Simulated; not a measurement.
Runs of the program on SnS. The structure is cubic, space group Pm-3m (No. 221). The conventional cell has a = 3.663 Å, b = 3.663 Å, c = 3.663 Å, α = 90.00°, β = 90.00°, γ = 90.00°. Sn (site symmetry m-3m) is surrounded by 8 S at 3.17 Å. S (site symmetry m-3m) is surrounded by 8 Sn at 3.17 Å. The cell was built by a generator and needn't be a form met in nature.

| level | spin | k mesh | screening (1/Å) | share of exact exchange | gap on the mesh (eV) | pressure (GPa) |
| --- | --- | --- | --- | --- | --- | --- |
| PBE0 | SOC, no magnetisation | 3 × 3 × 3 | - | - | 2.86 | -5.7 |
| HSE06 form with a typed share of exact exchange | off | 4 × 4 × 4 | 0.2 | 0.15 | none | (a) |
| HSE06 form with a typed share of exact exchange | off | 4 × 4 × 4 | 0.2 | 0.05 | none | -4.8 |
| HSE06 form with a typed share of exact exchange | off | 4 × 4 × 4 | 0.2 | 0.2 | none | -5.8 |
| HSE06 form with a typed share of exact exchange | off | 4 × 4 × 4 | 0.2 | 0.3 | none | -6.5 |
| HSE06 form with a typed share of exact exchange | off | 4 × 4 × 4 | 0.2 | 0.5 | none | (b) |
| HSE06 form with a typed share of exact exchange | off | 4 × 4 × 4 | 0.2 | 0.4 | none | -7.1 |
| HSE06 form with a typed share of exact exchange | off | 4 × 4 × 4 | 0.2 | 0.1 | none | -5.1 |

Alike in all rows: task single point; potentials or basis built-in PAW; cell as given; cutoff (eV) 420; smearing fermi-dirac 0.05 eV; the mesh is coarse, so values aren't converged.

Estimate the missing entries.

(a) -5.5; (b) -7.7.

Caveats: all runs use coarse meshes; the PAW data sets come from PBE, with cores solved anew for the run's functional, which leaves a small shift of forces and pressure; the thresholds are loose for stress; odd divisions of the mesh miss points on the zone boundary, where band edges often lie, so the gap on the mesh can be too wide (some runs).

A k mesh can miss the band edges, and rows without SOC leave out spin-orbit coupling on Sn.

A gap of «none» marks a metal or a gap under the smearing width.

Cost: 8 timed runs behind this (inputs of 2 atoms) took 9.9 to 26 s of wall time each (median 16 s), on 2 threads of Arm Neoverse V1 or Intel Xeon Platinum 8259CL (Skylake/Cascade Lake). Among them: PBE0 single point with spin-orbit coupling, 26 s. Launch command: `dft run input.yaml --threads 2 --pin off --max-ram 5632MiB --backend cpu --events-out ev --progress --plain --runs-dir out`. The hosts were shared with other jobs. The program was a development build.
